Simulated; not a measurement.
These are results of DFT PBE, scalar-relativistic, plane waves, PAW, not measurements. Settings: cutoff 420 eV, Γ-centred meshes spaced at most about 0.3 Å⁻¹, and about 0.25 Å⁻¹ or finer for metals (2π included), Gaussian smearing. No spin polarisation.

Each guess is relaxed in cell and atoms at zero pressure, on a coarse mesh first where it starts far from rest and then on a converged one. The steps can't lower the symmetry of the start, but it can rise. Energies are static (0 K, no zero-point motion).

Two unrelaxed guesses for Al₃Si₂B:

Guess 1.

Space group P-3m1 (No. 164). a = 5.134 Å, b = 5.134 Å, c = 4.396 Å, α = 90.00°, β = 90.00°, γ = 120.00°
| atom | site | symmetry | x | y | z |
| --- | --- | --- | --- | --- | --- |
| Al | 3e | .2/m. | 0.5000 | 0.0000 | 0.0000 |
| Si | 2d | 3m. | 0.3333 | 0.6667 | 0.4296 |
| B | 1b | -3m. | 0.0000 | 0.0000 | 0.5000 |

Guess 2.

Space group Fmmm (No. 69). a = 6.099 Å, b = 7.834 Å, c = 7.938 Å, α = 90.00°, β = 90.00°, γ = 90.00°
| atom | site | symmetry | x | y | z |
| --- | --- | --- | --- | --- | --- |
| Al | 8i | mm2 | 0.0000 | 0.0000 | 0.1867 |
| Al | 4b | mmm | 0.5000 | 0.0000 | 0.0000 |
| Si | 8g | 2mm | 0.7690 | 0.0000 | 0.0000 |
| B | 4a | mmm | 0.0000 | 0.0000 | 0.0000 |

Question: Do they relax into the same structure? If not, which is lower?

Answer: No. Guess 2 ends lower, by 0.55 eV/atom. Guess 1: P-3m1 at 16.7 Å³/atom → P6/mmm at 17.4 Å³/atom; Guess 2: Fmmm at 15.8 Å³/atom → Fmmm at 18.8 Å³/atom. Counting B or Si atoms around Al (for each partner element, those within 1.25 times its shortest distance or 1.15 times the sum of covalent radii, where it is the nearest in units of that sum or under 1.3; a plus sign parts groups by distance over the sum of covalent radii; a slash parts the counts of unlike sites), the end of guess 1 has Al 4 and the end of guess 2 has Al 1+2/4+4. The end of guess 2 holds Si–Si chains (shortest 2.47 Å); in the end of guess 1 the shortest Si–Si distance is 3.13 Å. End of guess 1. Conventional cell: a = 5.416 Å, c = 4.114 Å. Al is surrounded by 4 Si at 2.58 Å, 4 Al at 2.71 Å and 4 B at 3.40 Å; Si is surrounded by 6 Al at 2.58 Å, 3 Si at 3.13 Å and 3 B at 3.13 Å; B is surrounded by 6 Si at 3.13 Å and 12 Al at 3.40 Å (long against covalent radii, as for large ions). End of guess 2. Conventional cell: a = 4.742 Å, b = 9.227 Å, c = 10.332 Å. Al on a site of symmetry mm2 has 1 B at 2.10 Å, 2 Al at 2.56 Å and 2 Si at 2.87 Å; Si is surrounded by 1 B at 1.95 Å, 2 Si at 2.47 Å and 1 Al at 2.66 Å; B is surrounded by 2 Si at 1.95 Å, 2 Al at 2.10 Å and 2 Al at 2.37 Å; 1 more site not described.

Ends held by symmetry can be saddle points. Neither end is the lowest form computed: that has space group R-3m (No. 166) and lies 31 meV/atom below the better end. Even the lowest of the cells shown lies +0.44 eV/atom against the elements. Some types were kept out of the candidates beforehand, so the set may lack a known form.
